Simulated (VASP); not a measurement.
A run of VASP 6.6.1:

Contents of POSCAR:

```
Si3S
1.0
    0.0000000000      3.0516932979      3.0516932979
    3.0516932979      0.0000000000      3.0516932979
    3.0516932979      3.0516932979      0.0000000000
Si S
3 1
Direct
    0.5000000000      0.5000000000      0.5000000000
    0.2500000000      0.2500000000      0.2500000000
    0.7500000000      0.7500000000      0.7500000000
    0.0000000000      0.0000000000      0.0000000000
```

The input INCAR.step1:

```
SYSTEM = Si3S
PREC     = Accurate       ! precision mode
ENCUT    = 600            ! plane-wave cutoff, eV
ISMEAR   = 0              ! smearing method
SIGMA    = 0.1            ! smearing width, eV
LREAL    = .False.        ! projectors in reciprocal space
LASPH    = .True.         ! aspherical terms in the spheres
NELM     = 100            ! most SCF steps
GGA      = PE             ! functional
ALGO     = Normal         ! electronic algorithm
EDIFF    = 1E-4           ! SCF threshold, eV
LWAVE    = .True.         ! write WAVECAR
LCHARG   = .False.        ! write CHGCAR
```

INCAR.step2

```
SYSTEM = Si3S
PREC     = Accurate       ! precision mode
ENCUT    = 600            ! plane-wave cutoff, eV
EDIFF    = 1E-7           ! SCF threshold, eV
ISMEAR   = 0              ! smearing method
SIGMA    = 0.1            ! smearing width, eV
LREAL    = .False.        ! projectors in reciprocal space
LASPH    = .True.         ! aspherical terms in the spheres
NELM     = 100            ! most SCF steps
ALGO     = Normal         ! electronic algorithm
ISIF     = 3              ! what is computed and relaxed
LWAVE    = .False.        ! write WAVECAR
LCHARG   = .False.        ! write CHGCAR
METAGGA  = R2SCAN         ! meta-GGA
LMIXTAU  = .True.       
IBRION   = 2              ! ionic algorithm
NSW      = 90             ! ionic steps
EDIFFG   = -0.04          ! ionic threshold
ISTART   = 1
```

File KPOINTS:

```
regular mesh
0
Gamma
  6 6 6
  0 0 0
```

Potentials or basis: VASP PAW PBE potentials, release 64 (Si, S).

Run with:

```sh
$ cat potpaw_PBE.64/Si/POTCAR potpaw_PBE.64/S/POTCAR > POTCAR
$ cp INCAR.step1 INCAR
$ mpirun -np 1 vasp_std > vasp.out
$ cp INCAR.step2 INCAR
$ mpirun -np 1 vasp_std > vasp.out
```

Hardware: 1 thread of AMD EPYC 7R43 64-Core Processor (Zen 3), with other jobs on the host.

Task: Estimate the wall time of this run.

Result: It took 3.3 min on 1 thread of AMD EPYC 7R43 64-Core Processor (Zen 3), with other jobs on the host, peak memory 0.17 GiB. Counts: scf iterations 22, k points 16, ion steps 2.
